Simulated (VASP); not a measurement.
# TePt (F-43m) in VASP: notebook

Aim: see how the results for TePt move with the level of theory and the settings. Levels: PBE, PBEsol+U, r2SCAN+U. Tasks: elastic constants, Wannier functions by SCDM, single point.

Program: VASP 6.6.1. These are calculated values, not measurements. Logs are shortened: lines on timing, memory, paths and dates and some standing lists are left out, and cuts for length are marked.

### Step 1. Starting point

It takes space group F-43m (No. 216, cubic). Conventional cell: a = 6.490 Å, b = 6.490 Å, c = 6.490 Å, α = 90.00°, β = 90.00°, γ = 90.00°. Pt (site symmetry -43m) is surrounded by 4 Te at 2.81 Å. Te (site symmetry -43m) has 4 Pt at 2.81 Å as nearest neighbours.

Measurements of this composition are mostly on another form, of space group No. 166.

### Step 2. Elastic constants, PBE

File POSCAR:

```
TePt
1.0
    0.0000000000      3.2450425500      3.2450425500
    3.2450425500      0.0000000000      3.2450425500
    3.2450425500      3.2450425500      0.0000000000
Pt Te
1 1
Direct
    0.0000000000      0.0000000000      0.0000000000
    0.2500000000      0.2500000000      0.2500000000
```

File INCAR.step1:

```
PREC = Accurate
ENCUT = 600
EDIFF = 1E-8
ISMEAR = 0
SIGMA = 0.02
LREAL = False
LASPH = True
NELM = 60
ALGO = Normal
ISIF = 3
LWAVE = False
LCHARG = False
GGA = PE
IBRION = 2
NSW = 40
EDIFFG = -0.002
```

File INCAR.step2:

```
PREC = Accurate
ENCUT = 600
EDIFF = 1E-8
ISMEAR = 0
SIGMA = 0.02
LREAL = False
LASPH = True
NELM = 60
ALGO = Normal
ISIF = 3
LWAVE = False
LCHARG = False
GGA = PE
IBRION = 6
NFREE = 2
POTIM = 0.015
NSW = 1
```

File KPOINTS:

```
Automatic mesh
0
Gamma
  5 5 5
```

Potentials or basis: VASP PAW PBE potentials, release 64 (Pt, Te).

On the command line:

```
$ cat potpaw_PBE.64/Pt/POTCAR potpaw_PBE.64/Te/POTCAR > POTCAR
$ cp INCAR.step1 INCAR
$ mpirun -np 1 vasp_std > vasp.out
$ cp CONTCAR POSCAR
$ cp INCAR.step2 INCAR
$ mpirun -np 1 vasp_std > vasp.out
```

OUTCAR:

```text
PREC = Accurate
   ENCUT = 600
   EDIFF = 1E-8
   ISMEAR = 0
   LREAL = False
   LASPH = True
   NELM = 60
   ISIF = 3
   GGA = PE
   IBRION = 6
   NFREE = 2
   POTIM = 0.015
   NSW = 1

 ion  position               nearest neighbor table
   1  0.000  0.000  0.000-   2 2.61   2 2.61   2 2.61   2 2.61
   2  0.250  0.250  0.250-   1 2.61   1 2.61   1 2.61   1 2.61

  LATTYP: Found a face centered cubic cell.
 ALAT       =     6.0368071390

  Lattice vectors:

 A1 = (   0.0000000000,   3.0184035695,   3.0184035695)
 A2 = (   3.0184035695,   0.0000000000,   3.0184035695)
 A3 = (   3.0184035695,   3.0184035695,   0.0000000000)

Analysis of symmetry for initial positions (statically):
=====================================================================
 Subroutine PRICEL returns:
 Original cell was already a primitive cell.

 Routine SETGRP: Setting up the symmetry group for a
 face centered cubic supercell.

 Subroutine GETGRP returns: Found 24 space group operations
 (whereof 24 operations were pure point group operations)
 out of a pool of 48 trial point group operations.

The static configuration has the point symmetry T_d .

Analysis of symmetry for dynamics (positions and initial velocities):
=====================================================================
 Subroutine PRICEL returns:
 Original cell was already a primitive cell.

 Routine SETGRP: Setting up the symmetry group for a
 face centered cubic supercell.

 Subroutine GETGRP returns: Found 24 space group operations
 (whereof 24 operations were pure point group operations)
 out of a pool of 48 trial point group operations.

The dynamic configuration has the point symmetry T_d .

 Subroutine INISYM returns: Found 24 space group operations
 (whereof 24 operations are pure point group operations),
 and found     1 'primitive' translations

----------------------------------------------------------------------------------------

                                     Primitive cell

  volume of cell :      54.9999

  direct lattice vectors                    reciprocal lattice vectors
     0.000000000  3.018403570  3.018403570    -0.165650480  0.165650480  0.165650480
     3.018403570  0.000000000  3.018403570     0.165650480 -0.165650480  0.165650480
     3.018403570  3.018403570  0.000000000     0.165650480  0.165650480 -0.165650480

  length of vectors
     4.268667265  4.268667265  4.268667265     0.286915048  0.286915048  0.286915048

  position of ions in fractional coordinates (direct lattice)
     0.000000000  0.000000000  0.000000000
     0.250000000  0.250000000  0.250000000

  ion indices of the primitive-cell ions
   primitive index   ion index
                 1           1
                 2           2

----------------------------------------------------------------------------------------

 KPOINTS: Automatic mesh

Automatic generation of k-mesh.
 Grid dimensions read from file:
 generate k-points for:    5    5    5

 Generating k-lattice:

  Cartesian coordinates                     Fractional coordinates (reciprocal lattice)
    -0.033130096  0.033130096  0.033130096     0.200000000  0.000000000  0.000000000
     0.033130096 -0.033130096  0.033130096     0.000000000  0.200000000  0.000000000
     0.033130096  0.033130096 -0.033130096     0.000000000  0.000000000  0.200000000

  Length of vectors
     0.057383010  0.057383010  0.057383010

[... 92 lines left out ...]

  FORCE on cell =-STRESS in cart. coord.  units (eV):
  Direction    XX          YY          ZZ          XY          YZ          ZX
  --------------------------------------------------------------------------------------
  -------------------------------------------------------------------------------------
  Total       -0.0000336     -0.0000336     -0.0000336     -0.0000000      0.0000000      0.0000000
  in kB       -0.0009800     -0.0009800     -0.0009800     -0.0000000      0.0000000      0.0000000
  external PRESSURE =      -0.0009800 kB  Pullay stress =       0.0000000 kB
[... 89 lines left out ...]
  FREE ENERGIE OF THE ION-ELECTRON SYSTEM (eV)
  ---------------------------------------------------
  free  energy   TOTEN  =        -9.3900637902 eV

  energy  without entropy=       -9.3883979977  energy(sigma->0) =       -9.38923089

[... ionic steps 4 to 14 ...]

--------------------------------------- Ionic step       15  -------------------------------------------

 number of electron      16.0000000 magnetization

------------------------ aborting loop because EDIFF is reached ----------------------------------------
[... 67 lines left out ...]
--------------------------------------- Ionic step       17  -------------------------------------------

 number of electron      15.9999999 magnetization

 Free energy of the ion-electron system (eV)
  ---------------------------------------------------
  ext. energy  EPLUGINS =         0.00000000
  ---------------------------------------------------
  free energy    TOTEN  =        -9.38906076 eV

  energy without entropy =       -9.38650341  energy(sigma->0) =       -9.38778208

 E-fermi :   6.1605     XC(G=0):  -9.7695

 val. band max:        6.1578304753   @ k =   0.2000   0.0000   0.4000
 cond. band min:       6.1607320067   @ k =   0.2000  -0.2000  -0.2000
 fundamental gap:      0.0029015314
 Fermi energy:         6.1604779514

 k-point     1 :       0.0000    0.0000    0.0000
  band No.  band energies     occupation
      1      -6.7093      2.00000
      2       1.2041      2.00000
      3       1.2247      2.00000
      4       1.2434      2.00000
      5       3.2872      2.00000
      6       3.2882      2.00000
      7       7.7925      0.00000
      8       8.5874      0.00000
      9       8.6177      0.00000
     10       8.6394      0.00000
     11      11.6978      0.00000
     12      11.6998      0.00000
[... 331 lines left out ...]
 k-point    24 :      -0.8000   -0.4000   -0.4000
  band No.  band energies     occupation
      1      -5.5619      2.00000
      2       0.3575      2.00000
      3       1.8274      2.00000
      4       2.0387      2.00000
      5       3.0679      2.00000
      6       3.4014      2.00000
      7       3.7693      2.00000
      8       4.7015      2.00000
      9       5.3094      2.00000
     10      10.3592      0.00000
     11      11.4522      0.00000
     12      14.9279      0.00000

 [... further k-points ...]
[... 5 lines left out ...]
  --------------------------------------------------------------------------------------
  -------------------------------------------------------------------------------------
  Total       -0.0061040     -0.0146721     -0.0146721      0.0000000      0.1871079      0.0000000
  in kB       -0.1778114     -0.4274064     -0.4274064      0.0000000      5.4505545      0.0000000
  external PRESSURE =      -0.3442081 kB  Pullay stress =       0.0000000 kB
[... 17 lines left out ...]
  FREE ENERGIE OF THE ION-ELECTRON SYSTEM (eV)
  ---------------------------------------------------
  free  energy   TOTEN  =        -9.3890607559 eV

  energy  without entropy=       -9.3865034055  energy(sigma->0) =       -9.38778208

 INTERNAL STRAIN TENSORS FROM STRAINED CELLS
 ============================================

 INTERNAL STRAIN TENSOR FOR ION    1 for displacements in x,y,z  (eV/Angst):
          X           Y           Z          XY          YZ          ZX
  --------------------------------------------------------------------------------
  x     0.00000     0.00000    -0.00000     0.00000    10.57704     0.00000
  y    -0.00000     0.00000    -0.00000     0.00000     0.00000    10.57706
  z    -0.00000     0.00000    -0.00000    10.57778     0.00000    -0.00000

 INTERNAL STRAIN TENSORS FROM DISPLACED ATOMS
 ============================================

 INTERNAL STRAIN TENSOR FOR ION    1 for displacements in x,y,z  (eV/Angst):
          X           Y           Z          XY          YZ          ZX
  --------------------------------------------------------------------------------
  x     0.00000    -0.00000    -0.00000     0.00000    12.47473     0.00000
  y     0.00000     0.00000     0.00000     0.00000     0.00000    12.47473
  z    -0.00000    -0.00000     0.00000    12.47473     0.00000     0.00000

 INTERNAL STRAIN TENSOR FOR ION    2 for displacements in x,y,z  (eV/Angst):
          X           Y           Z          XY          YZ          ZX
  --------------------------------------------------------------------------------
  x     0.00000     0.00000     0.00000     0.00000   -12.47515     0.00000
  y    -0.00000     0.00000    -0.00000     0.00000     0.00000   -12.47515
  z     0.00000     0.00000     0.00000   -12.47515     0.00000     0.00000

 Eigenvectors and eigenvalues of the dynamical matrix
 ----------------------------------------------------

   1 f  =    2.127805 THz    13.369395 2PiTHz   70.975944 cm-1     8.799892 meV
             X         Y         Z           dx          dy          dz
      0.000000  0.000000  0.000000    -0.629063    0.000000    0.000000
      1.509202  1.509202  1.509202     0.777354   -0.000000    0.000000
[... 21 lines left out ...]
   6 f/i=    0.000613 THz     0.003853 2PiTHz    0.020453 cm-1     0.002536 meV
             X         Y         Z           dx          dy          dz
      0.000000  0.000000  0.000000    -0.762567    0.150900    0.000000
      1.509202  1.509202  1.509202    -0.617097    0.122114    0.000000

--------------------------------------------------------------------------------------------------------

 ELASTIC MODULI CONTR FROM IONIC RELAXATION (kBar)
 Direction    XX          YY          ZZ          XY          YZ          ZX
 --------------------------------------------------------------------------------
 XX          -0.0000     -0.0000     -0.0000      0.0000     -0.0000     -0.0000
 YY          -0.0000     -0.0000     -0.0000      0.0000      0.0000     -0.0000
 ZZ          -0.0000     -0.0000     -0.0000      0.0000      0.0000     -0.0000
 XY           0.0000      0.0000      0.0000  -3171.8925     -0.0000      0.0000
 YZ          -0.0000      0.0000      0.0000     -0.0000  -3171.8925      0.0000
 ZX          -0.0000     -0.0000     -0.0000      0.0000      0.0000  -3171.8925
 --------------------------------------------------------------------------------

 TOTAL ELASTIC MODULI (kBar)
 Direction    XX          YY          ZZ          XY          YZ          ZX
 --------------------------------------------------------------------------------
 XX         265.2406   1138.2470   1138.2470      0.0000     -0.0000     -0.0000
 YY        1138.2470    265.2406   1138.2470      0.0000      0.0000      0.0000
 ZZ        1138.2470   1138.2470    265.2406      0.0000      0.0000     -0.0000
 XY           0.0000      0.0000      0.0000  -3534.4225     -0.0000      0.0000
 YZ          -0.0000      0.0000      0.0000     -0.0000  -3534.4225      0.0000
 ZX          -0.0000      0.0000     -0.0000      0.0000      0.0000  -3534.4225
 --------------------------------------------------------------------------------
```

It took 4.1 min on 1 thread of Intel Xeon 6975P-C (Granite Rapids), shared host; peak memory 0.24 GiB.

What came out:

| Quantity | Value |
| --- | --- |
| Relaxed volume | 27.50 Å³/atom |
| Relaxed cell | a = 4.269 Å, b = 4.269 Å, c = 4.269 Å, α = 60.00°, β = 60.00°, γ = 60.00° |
| Space group after relaxing (to 0.05 Å) | F-43m (No. 216) |
| Elastic constants C11, C12, C44 | 27, 114, -353 GPa |
| Voigt bulk modulus | 85 GPa |
| Highest phonon frequency at Γ, LO-TO splitting left out | 71 cm⁻¹ |

The path:
| step | energy change (eV) | largest force (eV/Å) | pressure (GPa) | volume (Å³) |
| --- | --- | --- | --- | --- |
| 1 | 0.0000 | 0.0000 | -10.19 | 68.34 |
| 2 | -0.3250 | 0.0000 | 12.65 | 49.02 |
| 3 | -0.5353 | 0.0000 | -0.18 | 55.12 |
| 4 | -0.5353 | 0.0000 | 0.19 | 54.88 |
| 5 | -0.5353 | 0.0000 | -0.18 | 55.13 |
| 6 | -0.5353 | 0.0000 | 0.01 | 55.00 |

Final structure:
```xyz
2
Lattice="0.0000 3.0184 3.0184 3.0184 0.0000 3.0184 3.0184 3.0184 0.0000" Properties=species:S:1:pos:R:3 pbc="T T T"
Pt    0.0000    0.0000    0.0000
Te    1.5092    1.5092    1.5092
```

Phonon frequencies in cm⁻¹ (negative: imaginary):
```tsv
q point	frequencies
(0.000, 0.000, 0.000)	0 0 0 71 71 71
```

Elastic tensor in Voigt notation (GPa, in the Cartesian axes of the cell as first typed):
```
  27  114  114    0    0    0
 114   27  114    0    0    0
 114  114   27    0    0    0
   0    0    0 -353    0    0
   0    0    0    0 -353    0
   0    0    0    0    0 -353
```

Clamped-ion elastic tensor (GPa):
```
 27 114 114   0   0   0
114  27 114   0   0   0
114 114  27   0   0   0
  0   0   0 -36   0   0
  0   0   0   0 -36   0
  0   0   0   0   0 -36
```

Caveat: the volume moved by over 15 % at a fixed basis, so the end points are rough; the elastic tensor has a negative eigenvalue, so either the cell is unstable as it stands or the mesh is too thin. Spin-orbit coupling is left out, which matters for the levels of Pt, Te.

[end of part 1 of 3]
